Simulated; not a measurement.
Theory: DFT PBE, scalar-relativistic, plane waves, PAW. Settings: cutoff 420 eV, Γ-centred meshes spaced at most about 0.3 Å⁻¹ (2π included), Gaussian smearing. No spin polarisation.

Temperature and zero-point effects are left out. All are two-dimensional sheets, periodic along a and b, with vacuum along c.

Question: Order these relaxed structures of SiS2 by energy, lowest first, with the energy over the lowest of them.
A.

```cif
data_structure
_symmetry_space_group_name_H-M 'P 1'
_symmetry_Int_Tables_number 1
_cell_length_a 3.5279
_cell_length_b 3.5279
_cell_length_c 29.8661
_cell_angle_alpha 90.000
_cell_angle_beta 90.000
_cell_angle_gamma 120.000
_cell_volume 321.91
loop_
_atom_site_label
_atom_site_type_symbol
_atom_site_fract_x
_atom_site_fract_y
_atom_site_fract_z
_atom_site_occupancy
Si1 Si 0.00000 0.00000 0.28685 1
S1 S 0.00000 0.00000 0.35138 1
S2 S 0.66667 0.33333 0.24725 1
```

B.

```cif
data_structure
_symmetry_space_group_name_H-M 'P 1'
_symmetry_Int_Tables_number 1
_cell_length_a 3.3840
_cell_length_b 3.3840
_cell_length_c 28.8045
_cell_angle_alpha 90.000
_cell_angle_beta 90.000
_cell_angle_gamma 90.000
_cell_volume 329.86
loop_
_atom_site_label
_atom_site_type_symbol
_atom_site_fract_x
_atom_site_fract_y
_atom_site_fract_z
_atom_site_occupancy
Si1 Si 0.00000 0.00000 0.29509 1
S1 S 0.00000 0.50000 0.34209 1
S2 S 0.50000 0.00000 0.24810 1
```

Answer: B (0 meV/atom), A (442 meV/atom). Counting S atoms around Si (those within 1.25 times the shortest such distance or 1.15 times the sum of covalent radii; a plus sign parts nearer from farther groups): B has Si 4; A has Si 1+3. Both come from invented guesses. Shaken at random and relaxed again, B came back.

Cells without such a test can be saddle points. Some candidate types were left out of the draw beforehand, so a known form may be missing.
